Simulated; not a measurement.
What a trial cell of WF4 relaxes into

These are results of DFT PBE, scalar-relativistic, plane waves, PAW, not measurements. Cutoff 420 eV, Gaussian smearing, Γ-centred meshes. Cell and atoms relax first on a coarse mesh, the cell is then made exact in the group found at 0.06 to 0.08 Å, and last on a converged mesh; the steps can't lower the symmetry of their start. No spin polarisation.

The guess for WF4 was made by a generator: species swapped into a database cell of CoF4 (I4/mcm, No. 140), with W on the Co sites. The dimensions are guesses.

```cif
data_structure
_symmetry_space_group_name_H-M 'P 1'
_symmetry_Int_Tables_number 1
_cell_length_a 6.4250
_cell_length_b 6.4250
_cell_length_c 6.4250
_cell_angle_alpha 128.276
_cell_angle_beta 128.276
_cell_angle_gamma 76.179
_cell_volume 158.88
loop_
_atom_site_label
_atom_site_type_symbol
_atom_site_fract_x
_atom_site_fract_y
_atom_site_fract_z
_atom_site_occupancy
W1 W 0.00000 0.50000 0.50000 1
W2 W 0.50000 0.00000 0.50000 1
F1 F 0.96220 0.46220 0.17918 1
F2 F 0.71698 0.21698 0.17918 1
F3 F 0.03780 0.53780 0.82082 1
F4 F 0.53780 0.71698 0.50000 1
F5 F 0.28302 0.78302 0.82082 1
F6 F 0.78302 0.96220 0.50000 1
F7 F 0.46220 0.28302 0.50000 1
F8 F 0.21698 0.03780 0.50000 1
```

The zero of energy is the elements' standard structures at the same level (F₂ as a molecule); no fitted shifts are applied.

Q: What does it relax into?

A: The symmetry stays I4/mcm (No. 140). The volume per atom grows by 80.9 %, from 15.9 to 28.7 Å³. The shortest distance goes from 1.78 Å (W–F) to 1.84 Å (W–F). The ratio c/a of the conventional cell changes by a factor of 0.84. Conventional cell: a = 7.226 Å, c = 11.007 Å. W is surrounded by 4 F at 1.84 Å; F has 1 W at 1.84 Å.

```cif
data_structure
_symmetry_space_group_name_H-M 'I4/mcm'
_symmetry_Int_Tables_number 140
_cell_length_a 7.2258
_cell_length_b 7.2258
_cell_length_c 11.0069
_cell_angle_alpha 90.000
_cell_angle_beta 90.000
_cell_angle_gamma 90.000
_cell_volume 574.70
loop_
_atom_site_label
_atom_site_type_symbol
_atom_site_symmetry_multiplicity
_atom_site_Wyckoff_symbol
_atom_site_fract_x
_atom_site_fract_y
_atom_site_fract_z
_atom_site_occupancy
W1 W 4 d 0.50000 0.00000 0.00000 1
F1 F 16 l 0.37241 0.87241 0.11798 1
```

Q: Give its energy and gap.

A: The energy over the elements is −2.119 eV/atom. The gap on the 6×6×6 mesh of the 10-atom cell is 1.25 eV.

The last run used Gaussian smearing of 0.02 eV. No dispersion correction is applied, so the spacing and binding between layers, chains or molecules are poorly described. Spin–orbit coupling, which can matter for W, is left out. Kohn–Sham gaps at this level usually fall short of measured ones. A structure relaxed within its symmetry needn't be a true minimum. Another cell of the same search, in P-1, lies 222 meV/atom lower, so this cell isn't the stable form at this level.

Time and hardware: 4 of the runs behind this (PBE cell relaxation; inputs of 10 atoms) took 70 s to 11 min of wall time each, on 1 to 4 threads of Arm Neoverse N1. Launch command of the longest: `dft run input.yaml --threads 1 --pin off --max-ram 2560MiB --backend cpu --events-out ev --progress --plain --runs-dir out`. The hosts were shared with other jobs. The program was a development build.
